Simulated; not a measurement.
**Structure types of KF compared at -0.37 GPa**

Structure types of KF are relaxed in primitive cells with their symmetry kept at -0.37 GPa, on PAW files; LAPW relaxes the small cells further and takes the PAW cell for the others (marked *). The enthalpy is E + pV at zero temperature, without zero-point motion. Only the types listed were tried, and differences under about 5 meV/atom are mesh noise. The real phase may be another.

Level of theory: DFT with r²SCAN, scalar-relativistic, in the program; Fermi–Dirac smearing of 0.1 eV, no spin polarisation. LAPW: all electrons, basis error target 0.5 meV/atom; PAW: frozen-core files, cutoff 500 eV.

k meshes: rocksalt 15×15×15, CsCl 12×12×12, zincblende 13×13×13, WC 14×14×12, anti NiAs 11×11×6.

The PAW files were made under PBE.

Order the types by LAPW enthalpy, lowest first.
A. CsCl
B. zincblende
C. anti NiAs
D. WC
E. rocksalt

E (0 meV/atom), C (28 meV/atom), D (54 meV/atom), A (63 meV/atom), B (118 meV/atom).

```json
{"start type": "rocksalt", "ends as": "rocksalt, Fm-3m", "a, b, c (Å)": "5.337, 5.337, 5.337", "V (Å³/atom)": "19.00", "H − H(lowest), LAPW (meV/atom)": "0.0", "same, PAW": "0.0"}
{"start type": "CsCl", "ends as": "CsCl, Pm-3m", "a, b, c (Å)": "3.188, 3.188, 3.188", "V (Å³/atom)": "16.20", "H − H(lowest), LAPW (meV/atom)": "62.8", "same, PAW": "62.9"}
{"start type": "zincblende", "ends as": "zincblende, F-43m", "a, b, c (Å)": "5.907, 5.907, 5.907", "V (Å³/atom)": "25.77", "H − H(lowest), LAPW (meV/atom)": "117.8", "same, PAW": "117.5"}
{"start type": "WC", "ends as": "WC, P-6m2", "a, b, c (Å)": "3.628, 3.628, 3.308", "V (Å³/atom)": "18.86", "H − H(lowest), LAPW (meV/atom)": "54.4", "same, PAW": "54.3"}
{"start type": "anti NiAs*", "ends as": "anti NiAs, P6_3/mmc", "a, b, c (Å)": "3.673, 3.673, 6.464", "V (Å³/atom)": "18.88", "H − H(lowest), LAPW (meV/atom)": "28.3", "same, PAW": "28.2"}
```

Time and hardware: 10 timed runs behind this (inputs of 2 to 4 atoms) took 5.2 to 28 s of wall time each (median 12 s), on 2 threads of Intel Xeon Platinum 8488C (Sapphire Rapids). Launch command: `dft run input.yaml --threads 2 --pin off --max-ram 5120MiB --backend cpu --events-out ev --progress --plain --runs-dir out`. The hosts were shared with other jobs. The program was a development build.
